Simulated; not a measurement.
All numbers below come from DFT PBE, scalar-relativistic, plane waves, PAW. Several structures of Si7Mo from a search were relaxed, and the powder pattern of one of them was computed from 10° to 70° in 2θ (λ = 1.5406 Å).

Cu Kα1 powder pattern (kinematic, no thermal factors).
```
2θ (°)  relative intensity
 19.24                  20
 24.31                  26
 26.18                  48
 29.03                  14
 31.19                  36
 32.67                  42
 34.12                  81
 36.53                   2
 37.86                  61
 38.19                   1
 38.22                  31
 39.05                  63
 41.61                  50
 44.26                  34
 46.53                  14
 47.32                  26
 49.38                   4
 49.81                   5
 50.85                   8
 51.80                  28
 53.49                   3
 53.88                 100
 54.48                  14
 55.78                   6
 57.38                   6
 58.69                   6
 58.78                   3
 59.71                   5
 60.47                   9
 62.01                   5
 62.45                   4
 62.97                   9
 65.04                   2
 65.87                   6
 66.88                   6
 68.19                   4
 68.45                  10
 69.31                   1
```

Question: Which structure gives it?
A.

Space group P4/mmm (No. 123). a = 3.284 Å, b = 3.284 Å, c = 10.560 Å, α = 90.00°, β = 90.00°, γ = 90.00°
```json
{"atom": "Si", "site": "2g", "symmetry": "4mm", "x": "0.0000", "y": "0.0000", "z": "0.2505"}
{"atom": "Si", "site": "2h", "symmetry": "4mm", "x": "0.5000", "y": "0.5000", "z": "0.3581"}
{"atom": "Si", "site": "2h", "symmetry": "4mm", "x": "0.5000", "y": "0.5000", "z": "0.8795"}
{"atom": "Si", "site": "1b", "symmetry": "4/mmm", "x": "0.0000", "y": "0.0000", "z": "0.5000"}
{"atom": "Mo", "site": "1a", "symmetry": "4/mmm", "x": "0.0000", "y": "0.0000", "z": "0.0000"}
```

B.

Space group Amm2 (No. 38). a = 6.523 Å, b = 7.529 Å, c = 5.172 Å, α = 90.00°, β = 90.00°, γ = 90.00°
```tsv
atom	site	symmetry	x	y	z
Si	8f	1	0.1883	0.7341	0.6103
Si	2b	mm2	0.5000	0.0000	0.8260
Si	4e	m..	0.5000	0.8436	0.3556
Mo	2a	mm2	0.0000	0.0000	0.8370
```

C.

Space group C222 (No. 21). a = 4.915 Å, b = 5.478 Å, c = 9.220 Å, α = 90.00°, β = 90.00°, γ = 90.00°
```json
{"atom": "Si", "site": "8l", "symmetry": "1", "x": "0.7529", "y": "0.0347", "z": "0.7486"}
{"atom": "Si", "site": "2a", "symmetry": "222", "x": "0.0000", "y": "0.0000", "z": "0.0000"}
{"atom": "Si", "site": "4k", "symmetry": "..2", "x": "0.2500", "y": "0.2500", "z": "0.5379"}
{"atom": "Mo", "site": "2b", "symmetry": "222", "x": "0.5000", "y": "0.0000", "z": "0.0000"}
```

Answer: C. Its strongest line, at 2θ = 53.88°, has d = λ/(2 sin θ) = 1.700 Å and is the (2 2 2) reflection of the conventional C222 cell with a = 4.915 Å, b = 5.478 Å, c = 9.220 Å. The others have their strongest lines at 24.9° (Amm2); 44.0° (P4/mmm). In energy it lies 78 meV/atom above the lowest of those shown.

These are computed cells and needn't be stable.

Time and hardware: 3 of the runs behind this (PBE cell relaxation; inputs of 8 atoms) took 64 s to 3.1 min of wall time each, on one thread of Intel Xeon Platinum 8488C (Sapphire Rapids). Launch command: `dft run input.yaml --threads 1 --pin off --max-ram 2560MiB --backend cpu --events-out ev --progress --plain --runs-dir out`. The hosts were shared with other jobs. The program was a development build.
